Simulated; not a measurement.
This is a zone-centre phonon calculation by perturbation theory with a plane-wave code on BeS (NiAs type); the level of theory is PBEsol. Cell and atoms come from a relaxation with PBEsol.

```yaml
crystal:
  lattice:
    - [3.2706802947, 0.0, 0.0]
    - [-1.6353401474, 2.8324922229, 0.0]
    - [0.0, 0.0, 5.2073659137]
  atoms:
    - { symbol: Be, position: [0.0, 0.0, 0.0] }
    - { symbol: Be, position: [0.0, 0.0, 0.5] }
    - { symbol: S, position: [0.3333333333, 0.6666666667, 0.25] }
    - { symbol: S, position: [0.6666666667, 0.3333333333, 0.75] }
kpoints:
  mp_grid: { grid: [9, 9, 4] }
hamiltonian:
  xc: pbesol
scf:
  occupations: { method: fixed }
phonons:
  method: dfpt
  dielectric: true
  qpoints: [[0, 0, 0]]
  rigid_motions: translations
```

Some lines of the output have been replaced by numbered gaps.
```
Functional definition: PBEsol
Crystal: 4 atoms, lattice volume = 48.242 Å³
Basis set: ecut = 420 eV, 965 PW (Γ)
Bands: 12, of which v1, the nominal top of the filled ones, is band 8 counted from 1 (7 counted from 0)
Symmetry: 24 space group operations
k-points: 95 of 324 (irreducible under 2 space group operations, time reversal used)
SCF 1 converged in 6 iterations: F = -1953.082029 eV  dr2 = 7.88e-11
SCF 1 converged in 3 iterations: F = -1953.080279 eV  dr2 = 4.59e-10
WARN: field response: ε∞ stands inside a basis, on 12×12×6 points; the force constants stand on the 9×9×4 k-mesh, whose period is 10.98 times the interband length at k = (0.3333, 0.3333, -0.5000), direct gap 4.554 eV, under 14 […]
Free energy (F): -1953.082029 eV
Fermi energy:    8.402938 eV
--- Band table (eV; the first three rows and the last of 95) ---
  k-point 0: bands = […, 0.9274, 7.5693, 7.5693, 7.6042, 7.6042, 8.4029, 11.8043, 13.4094, 14.0924, 14.0924]
  k-point 1: bands = […, 1.9727, 6.9351, 7.6188, 7.6188, 7.6432, 7.6432, 12.0540, 13.4275, 13.7064, 13.7064]
  k-point 2: bands = […, 4.3043, 4.3043, 7.6773, 7.6773, 7.6773, 7.6773, 12.7300, 12.7300, 13.4807, 13.4807]
  k-point 94: bands = […, 2.2814, 2.2814, 3.8905, 3.8905, 6.8850, 6.8850, 12.7800, 12.7800, 13.8373, 13.8373]
--- Phonons (Γ-DFPT): 4 representative perturbations + reference, on 95 of 324 k-points ---
[1]
  ε∞ (high-frequency dielectric tensor):
        8.999637     0.000000     0.000000
        0.000000     8.999637     0.000000
        0.000000     0.000000     9.928873
  Born effective charges Z* (e; rows j = field, columns β = displacement):
    site 0:
         2.62864    0.00000    0.00000
         0.00000    2.62864    0.00000
         0.00000    0.00000    2.83399
    site 1:
         2.62864    0.00000    0.00000
         0.00000    2.62864    0.00000
         0.00000    0.00000    2.83399
    site 2:
        -2.62864    0.00000    0.00000
         0.00000   -2.62864    0.00000
         0.00000    0.00000   -2.83399
    site 3:
        -2.62864    0.00000    0.00000
         0.00000   -2.62864    0.00000
         0.00000    0.00000   -2.83399
  ε∞ is read to err by 3.4e-2, Z* by 1.3e-2 e
  optical modes at Γ without the LO–TO term, one row a degenerate level:
      ω (cm⁻¹)  modes    IR ((D/Å)²/amu)
[2]
  optical modes at Γ + LO–TO along q̂ = [1.0000, 0.0000, 0.0000]:
      ω (cm⁻¹)  modes    IR ((D/Å)²/amu)
[3]
  optical modes at Γ + LO–TO along q̂ = [0.0000, 1.0000, 0.0000]: as above
  optical modes at Γ + LO–TO along q̂ = [0.0000, 0.0000, 1.0000]:
      ω (cm⁻¹)  modes    IR ((D/Å)²/amu)
[4]
```

Problem. Give the withheld lines. They hold the frequencies.

Solution.
```
[1]
  Γ frequencies (cm⁻¹): -176.71 -13.59 -13.59 0.00 0.00 0.00 256.81 256.81 281.54 281.54 349.41 595.75
[2]
       -176.71      1            52.6795
        -13.59      2             0.0000
        256.81      2             0.0000
        281.54      2            90.6439
        349.41      1             0.0000
        595.75      1             0.0000
[3]
       -176.71      1            52.6795
        -13.59      2             0.0000
        256.81      2             0.0000
        281.54      1            45.3219
        349.41      1             0.0000
        549.47      1            45.3219
        595.75      1             0.0000
[4]
        -13.59      2             0.0000
        256.81      2             0.0000
        281.54      2            90.6439
        349.41      1             0.0000
        450.94      1            52.6795
        595.75      1             0.0000
```

2 optical levels at Γ are imaginary (177i, 14i cm⁻¹, printed negative), so this structure is unstable at this level. The program warns that the force constants, and all that is formed from them, aren't settled on this k mesh. The electronic dielectric tensor ε∞ is 9.00 along x and y, 9.93 along z. Born charges, averaged over directions: Be +2.70, S -2.70 e.

Command: `dft run input.yaml --threads 2 --pin off --max-ram 2211MiB --backend cpu --events-out ev --progress --plain --runs-dir out`. It took 34 s on 2 threads of Arm Neoverse V1 (shared host), load about 0.4 per core; peak host memory 0.6 GiB.

Spin-unpolarised throughout. Whether this structure exists isn't addressed.
